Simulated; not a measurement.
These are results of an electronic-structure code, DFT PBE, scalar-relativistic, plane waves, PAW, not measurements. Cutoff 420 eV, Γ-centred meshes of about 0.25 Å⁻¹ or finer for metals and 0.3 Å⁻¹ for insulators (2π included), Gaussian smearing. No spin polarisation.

These are static total energies at zero pressure.

Two forms of Rb₄CdS₃ were relaxed alike.

A.

Space group I4/mmm (No. 139). a = 6.473 Å, b = 6.473 Å, c = 15.217 Å, α = 90.00°, β = 90.00°, γ = 90.00°
```json
{"atom": "Rb", "site": "4c", "symmetry": "mmm.", "x": "0.0000", "y": "0.5000", "z": "0.0000"}
{"atom": "Rb", "site": "4d", "symmetry": "-4m2", "x": "0.0000", "y": "0.5000", "z": "0.2500"}
{"atom": "Cd", "site": "2b", "symmetry": "4/mmm", "x": "0.5000", "y": "0.5000", "z": "0.0000"}
{"atom": "S", "site": "4e", "symmetry": "4mm", "x": "0.0000", "y": "0.0000", "z": "0.3465"}
{"atom": "S", "site": "2a", "symmetry": "4/mmm", "x": "0.0000", "y": "0.0000", "z": "0.0000"}
```

B.

Space group R3m:H (No. 160). a = 9.384 Å, b = 9.384 Å, c = 15.455 Å, α = 90.00°, β = 90.00°, γ = 120.00°
| atom | site | symmetry | x | y | z |
| --- | --- | --- | --- | --- | --- |
| Rb | 9b | .m | 0.1533 | 0.8467 | 0.1961 |
| Rb | 3a | 3m | 0.3333 | 0.6667 | 0.0525 |
| Cd | 3a | 3m | 0.3333 | 0.6667 | 0.6367 |
| S | 9b | .m | 0.1546 | 0.8454 | 0.9803 |

Question: Which is lower in energy, and by how much?

Answer: B is lower, by 21 meV/atom. A has space group I4/mmm (No. 139), 39.8 Å³/atom and a gap of 0.71 eV on its mesh; B has space group R3m (No. 160), 49.1 Å³/atom and a gap of 1.17 eV. Counting S atoms around Cd and Rb (those within 1.25 times the shortest such distance or 1.15 times the sum of covalent radii; a plus sign parts nearer from farther groups; a slash parts the counts of unlike sites), A has Rb 4/2+4, Cd 2 and B has Rb 3, Cd 3. The lower one is the more open, so pressure narrows the difference. In A, Rb on a site of symmetry mmm has 2 Cd at 3.24 Å, 2 S at 3.24 Å, 2 Rb at 3.80 Å and 4 S at 3.99 Å; around Cd lie 2 S at 2.34 Å and 4 Rb at 3.24 Å; S on a site of symmetry 4mm has 1 Cd at 2.34 Å and 4 Rb at 3.55 Å; 2 more sites not described. In B, around Rb on a site of symmetry m lie 3 S at 3.27–3.34 Å, 2 Rb at 3.67–3.85 Å, 1 Cd at 4.29 Å and 2 Rb at 4.32 Å; Cd has 3 S at 2.52 Å and 3 Rb at 4.29 Å; around S lie 1 Cd at 2.52 Å and 4 Rb at 3.11–3.34 Å; 1 more site not described. Both come from trial cells of a structure search, whose lowest cell (Cm, 41.3 Å³/atom) lies 176 meV/atom below the lower of the two.

Kohn–Sham gaps at this level usually fall short of measured ones. Cells relaxed within their symmetry can be saddle points. Some structure types and database cells were kept out of the candidates from the start, so a known form may be missing.

Run times: 3 of the runs behind this (PBE cell relaxation; inputs of 8 atoms) took 4.4 to 9 min of wall time each, on one thread of Intel Xeon at 2.5 GHz (Skylake/Cascade Lake). Launch command: `dft run input.yaml --threads 1 --pin off --max-ram 2560MiB --backend cpu --events-out ev --progress --plain --runs-dir out`. The hosts were shared with other jobs. The program was a development build.
